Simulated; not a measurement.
The calculation used DFT PBE, scalar-relativistic, plane waves, PAW. Settings: cutoff 420 eV, Γ-centred meshes spaced at most about 0.3 Å⁻¹, and about 0.25 Å⁻¹ or finer for metals (2π included), Gaussian smearing. No spin polarisation.

All energies are static (0 K, no zero-point motion).

Two relaxed structures of Al4Ni3Pt:

A.

Space group Im-3m (No. 229). a = 5.908 Å, b = 5.908 Å, c = 5.908 Å, α = 90.00°, β = 90.00°, γ = 90.00°
| atom | site | symmetry | x | y | z |
| --- | --- | --- | --- | --- | --- |
| Al | 8c | .-3m | 0.2500 | 0.7500 | 0.2500 |
| Ni | 6b | 4/mm.m | 0.0000 | 0.5000 | 0.0000 |
| Pt | 2a | m-3m | 0.0000 | 0.0000 | 0.0000 |

B.

Space group P4/mmm (No. 123). a = 5.875 Å, b = 5.875 Å, c = 2.968 Å, α = 90.00°, β = 90.00°, γ = 90.00°
```tsv
atom	site	symmetry	x	y	z
Al	4k	m.2m	0.2401	0.2401	0.5000
Ni	1a	4/mmm	0.0000	0.0000	0.0000
Ni	2f	mmm.	0.0000	0.5000	0.0000
Pt	1c	4/mmm	0.5000	0.5000	0.0000
```

Task: Which is lower in energy, and by how much?

Result: B is lower, by 10 meV/atom. A has space group Im-3m (No. 229), 12.9 Å³/atom and no gap on its mesh; B has space group P4/mmm (No. 123), 12.8 Å³/atom and no gap. Counting all near atoms (those within 1.25 times the shortest distance at each site; a plus sign parts nearer from farther groups), A has Al 8+6, Ni 8+6, Pt 8+6 and B has Al 14, Ni 8+6, Pt 8+6. Both come from invented guesses. Shaken at random and relaxed again, B came back. The lowest form computed isn't among them: it has space group P4/mmm (No. 123), 12.8 Å³/atom and lies 7 meV/atom below the best shown.

For metals, differences of a few meV/atom aren't resolved. These runs have no spin–orbit coupling, which can matter for Pt. Cells without such a test can be saddle points. Some types were kept out of the candidates beforehand, so the set may lack a known form.
